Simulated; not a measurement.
**Hg2I: a bulk modulus from differences**

It was reached by relaxing an invented guess, and it needn't be the stable form of this composition.

Method: DFT PBE, scalar-relativistic, plane waves, PAW. Cutoff 420 eV, Γ-centred 12×12×6 mesh (3-atom cell), Gaussian smearing of 0.10 eV, no spin polarisation.

```cif
data_structure
_symmetry_space_group_name_H-M 'P 1'
_symmetry_Int_Tables_number 1
_cell_length_a 4.4215
_cell_length_b 4.4215
_cell_length_c 5.8313
_cell_angle_alpha 90.000
_cell_angle_beta 90.000
_cell_angle_gamma 120.000
_cell_volume 98.73
loop_
_atom_site_label
_atom_site_type_symbol
_atom_site_fract_x
_atom_site_fract_y
_atom_site_fract_z
_atom_site_occupancy
Hg1 Hg 0.33333 0.66667 0.36629 1
Hg2 Hg 0.66667 0.33333 0.63371 1
I1 I 0.00000 0.00000 0.00000 1
```

The cell was set to several volumes, with shape and atoms relaxed at each where symmetry leaves them free. Pressure is positive in compression, and energies count from the lowest row. No row has a gap on its mesh.

```csv
row,V (Å³/atom),P (GPa),ΔE (meV/atom)
1,28.960,4.33,46.6
2,29.947,2.94,24.5
3,30.934,?,?
4,31.921,0.81,2.4
5,32.909,0.01,0.0
6,33.896,-0.63,2.0
7,34.883,-1.16,7.5
8,36.200,-1.69,19.3
```

**Question.** Find B = −V·ΔP/ΔV from rows 4 and 6 and from rows 1 and 2, and from the two its slope B′ and its value B0 at zero pressure.

**Answer.** Rows 4 and 6 give −(31.921 + 33.896)/2 × (-0.63 − (0.81))/(33.896 − 31.921) = 24.0 GPa at a mean pressure of 0.09 GPa. Rows 1 and 2 give −(28.960 + 29.947)/2 × (2.94 − (4.33))/(29.947 − 28.960) = 41.5 GPa at a mean pressure of 3.63 GPa. So B′ = (41.5 − 24.0)/(3.63 − (0.09)) = 4.94 and B0 = 24.0 − 4.94 × (0.09) = 23.6 GPa. A third-order Birch–Murnaghan fit to all the energies gives B0 = 23.5 GPa and B′ = 5.7.

**Question.** Estimate the pressure and energy of row 3.

**Answer.** From row 5, V0 = 32.909 × (1 + (0.01)/23.6) = 32.923 Å³/atom. Murnaghan's form P = (B0/B′)·[(V0/V)^B′ − 1] gives (23.6/4.94) × [(32.923/30.934)^4.94 − 1] = 1.72 GPa; the computed pressure is 1.76 GPa, so the estimate is off by -0.04 GPa. The work of compression from row 4, with the mean of the two pressures, gives ΔE = 2.4 + (1.72 + 0.81)/2 × (31.921 − 30.934)/160.2 × 1000 = 10.2 meV/atom (1 eV/Å³ = 160.2 GPa); the computed value is 10.2 meV/atom.

Spin–orbit coupling, which can matter for Hg and I, is left out. An odd number of electrons in the primitive cell allows no gap without spin; a larger cell or a magnetic state could open one. All volumes keep the k mesh of the relaxed cell. A later test with randomly moved atoms came back to the same energy, though modes that don't fit the test's cell weren't probed.

Wall times with 3 atoms in the input, where recorded: PBE cell relaxation (2 runs), 27 to 60 s each; PBE fixed-volume relaxation (7 runs), 44 to 73 s each. They ran on one thread of Arm Neoverse V2. Launch command: `dft run input.yaml --threads 1 --pin off --max-ram 2560MiB --backend cpu --events-out ev --progress --plain --runs-dir out`. Each time covers all that its run computed. The hosts were shared, so the times are rough. The program was a development build.
